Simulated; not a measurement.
The cell is a computed one, relaxed with DFT PBE, scalar-relativistic, plane waves, PAW, from a structure search; it needn't be the ground state.

```cif
data_structure
_symmetry_space_group_name_H-M 'R-3m:H'
_symmetry_Int_Tables_number 166
_cell_length_a 6.2667
_cell_length_b 6.2667
_cell_length_c 13.0543
_cell_angle_alpha 90.000
_cell_angle_beta 90.000
_cell_angle_gamma 120.000
_cell_volume 443.98
loop_
_atom_site_label
_atom_site_type_symbol
_atom_site_symmetry_multiplicity
_atom_site_Wyckoff_symbol
_atom_site_fract_x
_atom_site_fract_y
_atom_site_fract_z
_atom_site_occupancy
Si1 Si 6 c 0.33333 0.66667 0.07918 1
Si2 Si 6 c 0.33333 0.66667 0.86519 1
B1 B 18 h 0.14903 0.29806 0.90199 1
B2 B 18 h 0.15362 0.84638 0.03697 1
```

Kinematic powder pattern with Cu Kα radiation (1.5418 Å), neutral-atom form factors and the Lorentz–polarisation factor, no thermal motion; peaks from 8° to 90° over 1 % of the strongest.

Task: What powder pattern does it give?

Result: The strongest line lies at 28.49°.

| 2θ (°) | d (Å) | I (%) |
| --- | --- | --- |
| 20.41 | 4.351 | 2.7 |
| 21.29 | 4.173 | 1.5 |
| 28.49 | 3.133 | 100 |
| 32.00 | 2.797 | 6.1 |
| 33.74 | 2.657 | 67 |
| 35.30 | 2.543 | 40 |
| 35.84 | 2.506 | 6.2 |
| 38.25 | 2.353 | 76 |
| 41.51 | 2.176 | 7.1 |
| 44.72 | 2.026 | 6.1 |
| 46.40 | 1.957 | 6.7 |
| 48.38 | 1.881 | 25 |
| 50.45 | 1.809 | 19 |
| 51.11 | 1.787 | 3.9 |
| 51.84 | 1.764 | 1.4 |
| 52.71 | 1.737 | 1.5 |
| 54.97 | 1.670 | 10 |
| 57.10 | 1.613 | 59 |
| 58.95 | 1.567 | 58 |
| 59.12 | 1.563 | 4.0 |
| 60.21 | 1.537 | 8.3 |
| 63.07 | 1.474 | 1.5 |
| 66.91 | 1.398 | 19 |
| 67.31 | 1.391 | 2.5 |
| 67.93 | 1.380 | 1.9 |
| 68.67 | 1.367 | 1.1 |
| 69.67 | 1.349 | 5.2 |
| 72.48 | 1.304 | 23 |
| 74.27 | 1.277 | 2.2 |
| 74.66 | 1.271 | 5.8 |
| 74.80 | 1.269 | 7.4 |
| 79.63 | 1.204 | 6.3 |
| 81.23 | 1.184 | 12 |
| 81.89 | 1.176 | 9.8 |
| 84.85 | 1.143 | 6.0 |
| 86.62 | 1.124 | 11 |
| 88.34 | 1.106 | 3.6 |
| 88.85 | 1.101 | 7.4 |
| 89.28 | 1.097 | 2.4 |

Cost: one of the runs behind this, the PBE cell relaxation (16 atoms in its input), took 35 s of wall time on one thread of AMD EPYC 9R45 (Zen 5), with a peak memory of 0.51 GiB. The command was `dft run input.yaml --threads 1 --pin off --max-ram 2560MiB --backend cpu --events-out ev --progress --plain --runs-dir out`. The host was shared, so the time is rough. The program was a development build.
